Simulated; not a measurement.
Is this YSeF structure stable?

It was reached by relaxing an invented guess, and it needn't be the stable form of this composition.

The calculation used DFT PBE+D3(BJ), scalar-relativistic, plane waves, PAW. Cutoff 420 eV, Γ-centred 6×6×6 mesh (3-atom cell), Gaussian smearing of 0.02 eV, no spin polarisation.

```cif
data_structure
_symmetry_space_group_name_H-M 'R3m:H'
_symmetry_Int_Tables_number 160
_cell_length_a 3.9939
_cell_length_b 3.9939
_cell_length_c 13.5254
_cell_angle_alpha 90.000
_cell_angle_beta 90.000
_cell_angle_gamma 120.000
_cell_volume 186.84
loop_
_atom_site_label
_atom_site_type_symbol
_atom_site_symmetry_multiplicity
_atom_site_Wyckoff_symbol
_atom_site_fract_x
_atom_site_fract_y
_atom_site_fract_z
_atom_site_occupancy
Y1 Y 3 a 0.66667 0.33333 0.04218 1
Se1 Se 3 a 0.33333 0.66667 0.16354 1
F1 F 3 a 0.00000 0.00000 0.00327 1
```

The zero of energy is the elements' standard structures at the same level (F₂ as a molecule); no fitted shifts are applied.

Question: These tests were run: energy against the elements; random kick, then relaxation without symmetry; phonons on a 2×2×2 q mesh. What do they show?

Answer:

```tsv
test	result
energy against the elements	−2.803 eV/atom
random kick, then relaxation without symmetry	returns
phonons on a 2×2×2 q mesh	no imaginary mode on the mesh, but the interpolation dips to 9i cm⁻¹ between its points
```

It fails none of these tests. Other phases of the system weren't compared here, so this isn't yet thermodynamic stability.

The kick test ran on a coarse mesh. The run for the phonons used a 6×6×6 k mesh.

Wall-clock times, where recorded: PBE+D3(BJ) single point (3 atoms), 4.7 s; PBE+D3(BJ) cell relaxation (2 runs, 3 atoms), 21 to 34 s each; PBE+D3(BJ) phonon run, 7 min. They ran on one thread of Arm Neoverse V1. Launch command: `dft run input.yaml --threads 1 --pin off --max-ram 2560MiB --backend cpu --events-out ev --progress --plain --runs-dir out`. This isn't a like-for-like benchmark. The hosts were shared, so the times are rough. The program was a development build.
